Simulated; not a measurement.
A trial form of Mg2Si3N3

The calculation used DFT PBE, scalar-relativistic, plane waves, PAW. Cutoff 420 eV, Gaussian smearing, Γ-centred meshes. Cell and atoms relax first on a coarse mesh, the cell is then made exact in the group found at 0.06 to 0.08 Å, and last on a converged mesh; the steps can't lower the symmetry of their start. No spin polarisation.

The guess for Mg2Si3N3 was proposed by analogy with related compounds (Cmm2, No. 35). Its size is a guess.

```cif
data_structure
_symmetry_space_group_name_H-M 'P 1'
_symmetry_Int_Tables_number 1
_cell_length_a 4.7164
_cell_length_b 4.7164
_cell_length_c 4.7200
_cell_angle_alpha 90.000
_cell_angle_beta 90.000
_cell_angle_gamma 90.000
_cell_volume 104.99
loop_
_atom_site_label
_atom_site_type_symbol
_atom_site_fract_x
_atom_site_fract_y
_atom_site_fract_z
_atom_site_occupancy
Mg1 Mg 0.75000 0.25000 0.75000 1
Mg2 Mg 0.25000 0.75000 0.75000 1
Si1 Si 0.25000 0.25000 0.25000 1
Si2 Si 0.00000 0.00000 0.00000 1
Si3 Si 0.75000 0.75000 0.25000 1
N1 N 0.50000 0.50000 0.00000 1
N2 N 0.50000 0.00000 0.50000 1
N3 N 0.00000 0.50000 0.50000 1
```

The zero of energy is the elements' standard structures at the same level (N₂ as a molecule); no fitted shifts are applied.

Q: What does it relax into?

A: The symmetry stays Cmm2 (No. 35). The volume per atom grows by 7.0 %, from 13.1 to 14.0 Å³. The shortest distance goes from 2.04 Å (Mg–N, Mg–Si and Si–N) to 1.78 Å (Si–N). The end is written in a standard setting, so origin, axes and order of atoms can differ from the start's. Conventional cell: a = 5.922 Å, b = 6.801 Å, c = 5.577 Å. Mg is surrounded by 2 N at 2.09 Å and 1 Si at 2.50 Å; Si on a site of symmetry m is surrounded by 3 N at 1.78–1.82 Å and 1 Si at 2.29 Å; around Si on a site of symmetry mm2 lie 2 Si at 2.29 Å and 2 Mg at 2.50 Å; N on a site of symmetry mm2 is surrounded by 2 Si at 1.78 Å; around N on a site of symmetry 2 lie 2 Si at 1.82 Å and 2 Mg at 2.09 Å.

```
Mg Si N
1.0
     2.96090   -3.40049    0.00000
     2.96090    3.40049    0.00000
     0.00000    0.00000    5.57672
Mg Si N
2 3 3
Direct
  0.75136 0.75136 0.31915
  0.24864 0.24864 0.31915
  0.27709 0.72291 0.72157
  0.00000 0.00000 0.95619
  0.72291 0.27709 0.72157
  0.50000 0.50000 0.89004
  0.50000 0.00000 0.53616
  0.00000 0.50000 0.53616
```

Q: How does it come out in energy, and is it a metal?

A: The energy over the elements is −0.36 eV/atom and the gap on the 8×8×6 mesh of the 8-atom cell is 0 eV (a metal).

The last run used Gaussian smearing of 0.10 eV. An odd number of electrons in the primitive cell allows no gap without spin; a larger cell or a magnetic state could open one. A later test with randomly moved atoms led to a structure 92 meV/atom lower, so this end is a saddle point or a shallow minimum. Another cell of the same search, in Cm, lies 92 meV/atom lower, so this cell isn't the stable form at this level.

Wall times with 8 atoms in the input, where recorded: PBE single point (2 runs), 32 to 35 s each; PBE cell relaxation (3 runs), 69 s to 1.8 min each. They ran on one thread of Intel Xeon Platinum 8375C (Ice Lake). Launch command: `dft run input.yaml --threads 1 --pin off --max-ram 2560MiB --backend cpu --events-out ev --progress --plain --runs-dir out`. The times give a sense of scale, and aren't a controlled comparison. The hosts were shared, and the program was a development build.
